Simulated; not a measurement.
Space group P4/mmm (No. 123). a = 4.309 Å, b = 4.309 Å, c = 12.292 Å, α = 90.00°, β = 90.00°, γ = 90.00°
```tsv
atom	site	symmetry	x	y	z
Ga	1c	4/mmm	0.5000	0.5000	0.0000
Sn	2g	4mm	0.0000	0.0000	0.1680
Sn	1d	4/mmm	0.5000	0.5000	0.5000
Te	2h	4mm	0.5000	0.5000	0.2431
Te	1b	4/mmm	0.0000	0.0000	0.5000
N	1a	4/mmm	0.0000	0.0000	0.0000
```

Equation of state of this GaSn$_{3}$Te$_{3}$N structure (not necessarily the ground state), with shape and atoms relaxed at each volume where symmetry leaves them free. It has no gap at any of these volumes. Method: DFT PBE, scalar-relativistic, plane waves, PAW.

Cutoff 420 eV; k points 8×8×4 on the computed 8-atom cell (Γ-centred); Gaussian smearing, width 0.10 eV; no spin polarisation.

| V (Å³/atom) | E − E(largest V) (meV/atom) | P (GPa) |
| --- | --- | --- |
| 25.967 | 21.43 | 4.38 |
| 26.823 | 2.94 | 2.63 |
| 27.679 | -6.82 | 1.19 |
| 28.535 | -9.80 | 0.01 |
| 29.391 | -7.19 | -0.93 |
| 30.247 | 0.00 | -1.74 |

Fit a third-order Birch–Murnaghan equation, E = E0 + (9V0B0/16)·[(x − 1)³B0' + (x − 1)²(6 − 4x)] with x = (V0/V)^(2/3), to E(V).

V0 = 28.53 Å³/atom, B0 = 35 GPa, B0' = 6.2.

Spin-orbit coupling is left out, which matters for the bands of heavy elements.

The cell was found from a structure generator's guess, not taken from experiment.

Run times: of two of the runs behind this (PBE cell relaxation; inputs of 8 atoms), the shorter took 45 s of wall time and the longer 4 min, on one thread of Intel Xeon Platinum 8175M (Skylake/Cascade Lake). Launch command: `dft run input.yaml --threads 1 --pin off --max-ram 2560MiB --backend cpu --events-out ev --progress --plain --runs-dir out`. The hosts were shared, and the program was a development build.
